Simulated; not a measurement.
**CuO under changes of volume**

One of the cells (11.721 Å³/atom); the others are scaled copies at fixed shape and fractional positions:

```xyz
4
Lattice="3.1755 0.0000 0.0000 0.0000 3.1755 0.0000 0.0000 0.0000 4.6495" Properties=species:S:1:pos:R:3 pbc="T T T"
Cu    0.0000    0.0000    0.0000
Cu    1.5877    1.5877    0.0000
O     1.5877    0.0000    1.2414
O     0.0000    1.5877    3.4081
```

The cell was built by a generator and needn't be a form met in nature.

| Quantity | Value |
| --- | --- |
| Program | unnamed code |
| Functional | PBE |
| Potentials or basis | built-in PAW |
| Cutoff | 420 eV (not typed: the program's choice for these potentials) |
| k mesh | 8 × 8 × 6 |
| Occupations | fermi-dirac, width 0.05 eV |
| Spin | no spin polarisation |

| volume (Å³/atom) | energy over the lowest point (meV/atom) | pressure (GPa) | largest force (eV/Å) |
| --- | --- | --- | --- |
| 11.018 | ? | ? | ? |
| 11.252 | 111.63 | 24.9 | 0.385 |
| 11.487 | 78.55 | 20.6 | 0.655 |
| 11.721 | 51.45 | 16.8 | 0.903 |
| 11.956 | 29.59 | 13.3 | 1.131 |
| 12.190 | 12.68 | 10.2 | 1.340 |
| 12.424 | 0.00 | 7.4 | 1.532 |

Task: What does the run at 11.018 Å³/atom give?

Result: Energy over the lowest point 151.29 meV/atom; pressure 29.6 GPa; largest force 0.090 eV/Å.

Worked out: A Birch-Murnaghan fit of order 3 (a polynomial in V^(-2/3)) to the other rows has no minimum within the range. It gives 151.15 meV/atom at 11.018 Å³/atom, against the run's 151.29, and -dE/dV = 29.5 GPa, against 29.6.

Energies are extrapolated to zero smearing.

Caveats: the run has no spin polarisation; forces of over 1 eV/Å show positions far from the minimum, so gaps and moduli don't describe the material at rest (some runs).

Time and hardware: 7 timed runs behind this (PBE single point; inputs of 4 atoms) took 0.99 to 1.4 s of wall time each (median 1.2 s), on 2 threads of AMD EPYC 9R45 (Zen 5). Launch command: `dft run input.yaml --threads 2 --pin off --max-ram 5120MiB --backend cpu --events-out ev --progress --plain --runs-dir out`. The hosts were shared with other jobs. The program was a development build.
